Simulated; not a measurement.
## What strain does to NaAgBr₂ (ordering on rocksalt)

An ordered 4-atom cell of NaAgBr₂ on the rocksalt lattice (R-3m), relaxed with r2SCAN in a plane-wave code. It is trigonal, R-3m (No. 166); conventional cell a = 4.177 Å, c = 20.069 Å, 25.27 Å³ an atom. Na is surrounded by 6 Br at 2.96 Å; Ag is surrounded by 6 Br at 2.91 Å; Br is surrounded by 3 Ag at 2.91 Å and 3 Na at 2.96 Å.

The axes x, y and z are those of this cell:
```
CELL_PARAMETERS angstrom
2.08836 1.20572 6.68969
-2.08836 1.20572 6.68969
0.00000 -2.41143 6.68969
ATOMIC_POSITIONS crystal
Na 0.00000 0.00000 0.00000
Ag 0.50000 0.50000 0.50000
Br 0.24752 0.24752 0.24752
Br 0.75248 0.75248 0.75248
```

Unstrained: PBE gives an indirect gap of 2.158 eV, from T to Γ; the least direct gap is 2.269 eV at Γ. The r2SCAN gap is indirect, 2.807 eV (T to Γ), below the direct gap of 2.917 eV at Γ. Meshes: PBE 8×8×8, r2SCAN 8×8×8. Strains are changes of length per length. After each strain the atoms were relaxed again with r2SCAN within the symmetry that the strain leaves, so tilts or polar shifts that break it weren't tested; points keep the names that they have in the unstrained zone. All values are calculated for a non-magnetic cell, which may be hypothetical.

Changes of the least gap in eV (an overlap counts as a negative gap):
```csv
strain,volume change (%),space group,PBE,r2SCAN,"energy rise, r2SCAN (meV/atom)"
"biaxial +1.29 % in x and y, z held",+2.6,R-3m,-0.035,-0.043,1.8
uniaxial +4.66 % along x,+4.7,C2/m,-0.126,-0.146,7.1
```

Biaxial +1.29 % in x and y, z held. r2SCAN: the gap goes from 2.807 to 2.764 eV (-0.043 eV). Stress change with r2SCAN, compression positive: xx -0.86, yy -0.86, zz -0.58 GPa.

Uniaxial +4.66 % along x, other directions held. r2SCAN: the gap goes from 2.807 to 2.661 eV (-0.146 eV). Stress change with r2SCAN, compression positive: xx -1.79, yy -1.03, zz -0.95, yz +0.05 GPa.

Spin-orbit coupling is left out.

Wall time of the runs with 4 atoms in the input: PBE single point (2 runs), 2.3 to 5.7 s each on 4 threads; r2SCAN single point (3 runs), 7.2 to 33 s each on 2 to 4 threads; PBE band structure, 17 s on 2 threads; PBE relaxation, 78 s on 2 threads; r2SCAN relaxation, 79 s on 2 threads. They ran on Intel Xeon at 2.5 GHz (Skylake/Cascade Lake), where recorded. The times give a sense of scale, and aren't a controlled comparison. Some hosts were shared with other jobs. The program was a development build.
